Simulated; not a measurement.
Crystal: CrN.

```
CELL_PARAMETERS angstrom
2.89625 0.00000 0.00000
-1.44812 2.50822 0.00000
0.00000 0.00000 2.82659
ATOMIC_POSITIONS crystal
Cr 0.00000 0.00000 0.00000
N 0.66667 0.33333 0.50000
```

The cell comes from a database or a generator and needn't be the stable form of this composition.

Base run:

```yaml
Program: an electronic-structure code
Functional: r2SCAN
Potentials_or_basis: built-in PAW
Cutoff: "500 eV (not typed: the program's choice for these potentials)"
k_mesh: 7 × 7 × 7
Occupations: gaussian, width 0.05 eV
Spin: collinear spin, ferromagnetic start
Starting_moments: "[3.0, 0.0] μB"
Fixed_moment: 3 μB
Hubbard_terms: Cr d U = 8 eV
```

Its results: pressure 9.7 GPa; site moments Cr +3.34; N -0.94 μB.

The run is repeated on the same cell with these changes: hubbard terms from Cr d U = 8 eV to Cr d U = 2 eV. What comes out?

Pressure -11.1 GPa; site moments Cr +2.97; N -0.49 μB.

Caveats: the magnetic or orbital state may not be the lowest; the total moment is fixed, so each spin has its own Fermi level; a cell with one magnetic atom can't hold antiferromagnetic order, which such compounds often take; the PAW data sets come from PBE, with cores solved anew for the run's functional, which leaves a small shift of forces and pressure; the thresholds are loose for stress.

Of two timed runs behind this (r2SCAN+U single point; inputs of 2 atoms), the shorter needed 5.7 s of wall time and the longer 25 s, on 2 threads of Arm Neoverse V1. Launch command: `dft run input.yaml --threads 2 --pin off --max-ram 5632MiB --backend cpu --events-out ev --progress --plain --runs-dir out`. The hosts were shared, and the program was a development build.
